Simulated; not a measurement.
An input:

```yaml
crystal:
  lattice:
    - [3.6912098521, 0.0, 0.0]
    - [-1.845604926, 3.1966815026, 0.0]
    - [0.0, 0.0, 5.9172623127]
  atoms:
    - { symbol: Tb, position: [0.3333333333, 0.6666666667, 0.25], spin: 6.036, spin_axis: [0, 0, 1] }
    - { symbol: Tb, position: [0.6666666667, 0.3333333333, 0.75], spin: 6.036, spin_axis: [0, 0, 1] }
hamiltonian:
  xc: rpbe
  pseudopotentials:
    kind: paw_fr
    paw:
      Tb: "pseudopotentials/Tb.paw"
basis:
  ecutwfc: 420
  fft_grid_basis: typed
kpoints:
  mp_grid: { grid: [10, 10, 6], shift: [0, 0, 0] }
magnetization:
  noncollinear: true
  spin_orbit: true
scf:
  occupations: { method: fermi_dirac, width: 0.05 }
```

Terminal output

```
band count auto-derived: 60 (N_el = 38.0; filled up to band 38; 46 by the electrons, moments and atoms)
Engine: dft, x86_64-unknown-linux-gnu
Pseudopotentials: kind: paw_fr
Pseudopotential: Tb, paw_fr, valence charge 19, recommended cutoff 420 eV (normal) 
Functional definition: RPBE
  parameter kappa = 0.804
  parameter beta = 0.06672455060314922
  exchange = rpbe_x(kappa = kappa, mu = beta*pi^2/3)
  correlation = pbe_c(beta = beta)
Crystal: 2 atoms, lattice volume = 69.821 Å³
Basis set: ecut = 420 eV, 1387 PW (Γ)
Bands: 60, of which v1, the nominal top of the filled ones, is band 38 counted from 1 (37 counted from 0)
Symmetry: 12 space group operations + 12 with time reversal
Magnetic group: BNS 194.270 (UNI 1500), of the structure as read, at distance tolerance 4.1e-5 Å
k-points: 56 of 600 (time reversal used)
Projection manifold: j_resolved (fully-relativistic pseudo-atomic orbitals)
Non-local potential: Tb, projectors of the file, l = 0: 3, l = 1: 4, l = 2: 4, l = 3: 6
PAW form: soft (Blöchl's): semilocal exchange-correlation on the pseudo side does not see the compensation charge
PAW frozen core: Tb, regenerated for the run's functional, and the local potential with it (the file was generated under x = pbe(κ = 0.804, μ = 0.2195149727645171), c = pbe(β = 0.06672455060314922))
PAW one-centre angular grid: Tb, 590 points (default); XC on its mesh's 2845 points in the sphere
Initial density: superposition of atomic densities (chi_scale 0.1, normalization cell)
Starting moments: Σ|m| = 12.072 μB on 2 of 2 sites
Initial wavefunctions: pseudopotential atomic-orbital guess
Functional: x = rpbe, c = pbe(β = 0.06672455060314922)
SCF iter   1: F=—  HF=-19929.104191 eV  |F-HF|=—  |Δ(HF+E_count)|=         —  Δρ=3.74e-1  dr2=2.90e-1  dr2_m=2.24e1  ethr=3.10e-3  |M|=1.27e1 ∫|m|=1.27e1 μB  |m|>n=0.0e0 m-floor=0.0e0 τ_xc=1.8e-47  β_m=0.30  ⟨swp⟩=7.2  Hψ=17492  notcnv=0  defer=1
Mixer restart at iter 1: flushing history
spin=Noncollinear: Kerker preconditioning applied to the charge; magnetization (m_x, m_y, m_z) channels mix plain (no charge-response kernel on spin).
SCF iter   2: F=—  HF=-19930.220015 eV  |F-HF|=—  |Δ(HF+E_count)|=    1.12e0  Δρ=2.76e-1  dr2=1.23e-1  dr2_m=1.22e1  ethr=7.64e-4  |M|=1.27e1 ∫|m|=1.27e1 μB  |m|>n=0.0e0 m-floor=0.0e0 τ_xc=5.8e-19  β_m=0.65  ⟨swp⟩=3.0  Hψ=6569  notcnv=0  defer=69
SCF iter   3: F=—  HF=-19934.086939 eV  |F-HF|=—  |Δ(HF+E_count)|=    3.87e0  Δρ=2.96e-2  dr2=5.37e-1  dr2_m=9.32e-3  ethr=3.24e-4  |M|=1.26e1 ∫|m|=1.26e1 μB  |m|>n=0.0e0 m-floor=0.0e0 τ_xc=1.2e-18  β_m=0.52  ⟨swp⟩=6.1  Hψ=9513  notcnv=0  defer=80
...
SCF converged after 21 iterations
Stability not checked: this state was not tested for a lower state beside it, because this non-collinear magnet's GGA is evaluated by the locally collinear projection, under which the energy is not smooth in the magnetisation (locally_collinear_gga; see scf.lower_state_search)
Magnetization: |M| = 12.1135 μB,  M = (+0.0000, +0.0000, +12.1135) μB
Absolute magnetization: 12.1167 μB (∫|m|, with the PAW one-centre terms)
  site 0: m = (-0.0000, -0.0000, +5.9136) μB, |m| = 5.9136 μB  (R = 1.50 Å)
  site 1: m = (-0.0000, +0.0000, +5.9136) μB, |m| = 5.9136 μB  (R = 1.50 Å)
Free energy (F): -19931.715292 eV
Harris-Foulkes:  -19931.715292 eV  (|F-HF|=3.25e-8)
Internal energy: -19931.575378 eV  (E = F + TS)
E sigma→0 (E₀):  -19931.645335 eV
Entropy (-TS):   -0.139914 eV (-69.957 meV/atom)
Fermi energy:    11.279590 eV
--- Per-component energies (eV) ---
  E_band       = -78.182832
  E_kinetic    = 702.923803
  E_local      = -5894.244875  (includes V_loc(G=0)·N_el)
  E_nonlocal   = 1326.339892
  E_hartree    = 2379.184715
  E_xc         = -376.576134
  E_vxc        = -406.633540  (∫ρ·V_xc dr)
  E_paw        = -13475.493723  (= ΣΔE_a)
  E_vpaw       = -564.953970  (= ΣTr[D̂ρ^β])
  E_aug_tail   = -0.000010  (compensation charges beyond the density's cutoff)
  E_ewald      = -4593.436533
  E_core_change = -0.272513  (= ΣΔE_core)
  E_smearing   = -0.139914  (= −TS)
  E_closure    = -0.000000  (closes the sum)
  Σ components = -19931.715292   (vs F -19931.715292, Δ=0.00e0)
--- Band table (eV; the first three rows and the last of 56) ---
  k-point 0: bands = ["-34.8944", "-34.8492", "-32.3013", "-32.2455", "-14.2623", "-14.1400", "-13.7637", "-13.4888", "-10.0189", "-9.9257", "-9.4742", "-9.1394", "-9.1027", "-8.5238", "-8.1845", "-8.0780", "6.4061", "6.9120", "6.9300", "6.9660", "7.0275", "7.0506", "7.0508", "7.0768", "7.2664", "7.3175", "7.3962", "7.4162", "7.6286", "7.7137", "7.7995", "7.8015", "9.2023", "9.7916", "11.1492", "11.1742", "11.2253", "11.2366", "11.3777", "11.4221", "11.8105", "11.8588", "11.8880", "11.9968", "12.1032", "12.1151", "12.2008", "12.2286", "12.2317", "12.7994", "12.9030", "13.1287", "13.1528", "13.4744", "13.6780", "13.7306", "13.8386", "13.8733", "14.1377", "14.1679"]
  k-point 1: bands = ["-34.8914", "-34.8522", "-32.2976", "-32.2493", "-14.2540", "-14.1480", "-13.7452", "-13.5071", "-10.0127", "-9.9320", "-9.4516", "-9.1302", "-9.1013", "-8.5686", "-8.1774", "-8.0852", "6.5853", "6.9129", "6.9284", "7.0299", "7.0506", "7.0512", "7.0724", "7.1505", "7.2708", "7.3153", "7.3992", "7.4170", "7.6319", "7.7027", "7.8011", "7.8047", "9.0613", "9.6515", "11.1369", "11.1683", "11.1895", "11.2588", "11.3817", "11.4206", "11.8056", "11.8455", "11.8698", "11.9976", "12.0112", "12.1245", "12.2056", "12.2293", "12.2294", "12.6959", "12.8299", "12.9815", "13.0198", "13.3458", "13.5782", "13.5929", "13.7335", "13.7683", "14.1405", "14.3829"]
  k-point 2: bands = ["-34.8832", "-34.8606", "-32.2875", "-32.2596", "-14.2313", "-14.1701", "-13.6947", "-13.5572", "-9.9958", "-9.9492", "-9.3884", "-9.2031", "-8.9953", "-8.6881", "-8.1580", "-8.1048", "6.9155", "6.9244", "7.0371", "7.0419", "7.0506", "7.0613", "7.1007", "7.2823", "7.3084", "7.4063", "7.4172", "7.6424", "7.6687", "7.6791", "7.8052", "7.8082", "8.5737", "9.1632", "11.1089", "11.1174", "11.2157", "11.2592", "11.3921", "11.4150", "11.7911", "11.8234", "11.8404", "11.9918", "12.0226", "12.1508", "12.2064", "12.2293", "12.2312", "12.5636", "12.6557", "12.7691", "12.9308", "13.0788", "13.2760", "13.3473", "13.5178", "13.6798", "13.8701", "14.0548"]
  k-point 55: bands = ["-34.8437", "-34.8437", "-32.2384", "-32.2384", "-14.3521", "-14.3436", "-13.6861", "-13.6834", "-10.3055", "-10.2836", "-9.4446", "-9.4184", "-8.9268", "-8.8255", "-8.5023", "-8.4093", "6.9237", "6.9326", "7.0163", "7.0174", "7.0201", "7.0239", "7.2542", "7.2624", "7.4069", "7.4185", "7.7085", "7.7093", "7.8368", "7.8399", "10.4276", "10.5007", "10.8398", "10.9090", "11.1303", "11.2188", "11.2252", "11.2447", "11.2754", "11.3131", "11.3507", "11.3512", "11.5508", "11.6678", "11.7183", "11.7955", "11.9114", "11.9224", "12.0123", "12.0316", "12.1041", "12.1400", "12.2077", "12.2707", "12.4692", "12.6414", "13.8860", "14.0370", "14.7280", "14.8455"]
```

The f occupation was not exhaustively searched.

The run behind this (2 atoms in its input) took 1.9 min (wall time) on 4 threads (processor not recorded). The program was a development build.
